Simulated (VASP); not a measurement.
Input of a VASP 6.6.1 run:

File POSCAR:

```
LaP
1.0
    0.0000000000      3.3164089261      3.2487541840
    3.3164089261      0.0000000000      3.2487541840
    3.3164089261      3.3164089261      0.0000000000
La P
1 1
Direct
    0.0000000000      0.0000000000      0.0000000000
    0.2500000000      0.2500000000      0.2500000000
```

The input INCAR.step1:

```
PREC = Accurate
ENCUT = 520
ISMEAR = 0
SIGMA = 0.01
LREAL = False
LASPH = True
NELM = 100
NBANDS = 15
GGA = PE
ALGO = Normal
EDIFF = 1E-4
LWAVE = True
LCHARG = False
```

Contents of INCAR.step2:

```
PREC = Accurate
ENCUT = 520
EDIFF = 1E-6
ISMEAR = 0
SIGMA = 0.01
LREAL = False
LASPH = True
NELM = 100
ALGO = Normal
ISIF = 2
LWAVE = False
LCHARG = True
METAGGA = R2SCAN
LMIXTAU = True
LELF = True
LVHAR = True
NBANDS = 15
ISTART = 1
```

File KPOINTS:

```
regular mesh
0
Gamma
  6 6 6
```

Potentials or basis: VASP PAW PBE potentials, release 64 (La, P).

Launch:

```sh
$ cat potpaw_PBE.64/La/POTCAR potpaw_PBE.64/P/POTCAR > POTCAR
$ cp INCAR.step1 INCAR
$ mpirun -np 1 vasp_std > vasp.out
$ cp INCAR.step2 INCAR
$ mpirun -np 1 vasp_std > vasp.out
```

(1) What does it give for the band gap on the k mesh?

(2) Predict the pressure.

## Answers

(1) 1.69 eV, direct.

(2) 0.9 GPa.

Caveat: the PAW data sets were made with another functional, which shifts forces and pressure a little; spin-orbit coupling is left out, which moves the levels of the heavy elements.

Time and hardware: the r2SCAN single point behind this (2 atoms in its input) took 69 s (wall time) on one MPI rank of Intel Xeon 6975P-C (Granite Rapids). The host was shared with other jobs, which can slow a run.
